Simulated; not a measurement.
# B$_{5}$C (P-6m2)

All numbers below come from an electronic-structure code, DFT PBE, scalar-relativistic, plane waves, PAW.

Settings: cutoff 420 eV, Γ-centred mesh 12×12×10 on the computed 6-atom cell, Gaussian smearing of 0.10 eV; no spin polarisation.

The structure is relaxed at this level of theory with its symmetry kept, and needn't be the ground state of this composition.

Space group P-6m2 (No. 187). a = 3.755 Å, b = 3.755 Å, c = 4.334 Å, α = 90.00°, β = 90.00°, γ = 120.00°
| atom | site | symmetry | x | y | z |
| --- | --- | --- | --- | --- | --- |
| B | 3k | mm2 | 0.8408 | 0.1592 | 0.5000 |
| B | 2i | 3m. | 0.6667 | 0.3333 | 0.8173 |
| C | 1d | -6m2 | 0.3333 | 0.6667 | 0.5000 |

| Quantity | Value |
| --- | --- |
| Space group | P-6m2 (No. 187) |
| Volume per atom | 59.5 bohr³ |
| Formation energy from the elements' standard states (uncorrected) | +1.315 eV/atom |
| Kohn–Sham band gap | none (metal) |
| Density of states at the Fermi level | 1.5 states/eV per cell |
| Orbital (Löwdin) character within 0.5 eV of the Fermi level | B 2p 67 %, C 2p 16 %, B 2s 13 % |
| Bader charge by site (e) | B (3 in the cell) 0.36, B (2 in the cell) -0.14, C (1 in the cell) -0.78 |

Another cell of B5C relaxed alike, in Immm, lies 0.82 eV/atom lower, so this cell isn't the stable form at this level.

The cell was found from a structure generator's guess, not taken from experiment. Löwdin shares on free-atom orbitals overweight diffuse shells.

Wall times with 6 atoms in the input, where recorded: PBE cell relaxation (2 runs), 1.9 to 3.1 min each; PBE single point, 3.3 min. They ran on one thread of Intel Xeon at 2.5 GHz (Skylake/Cascade Lake). Launch command: `dft run input.yaml --threads 1 --pin off --max-ram 2560MiB --backend cpu --events-out ev --progress --plain --runs-dir out`. This isn't a like-for-like benchmark. The hosts were shared, so the times are rough. The program was a development build.
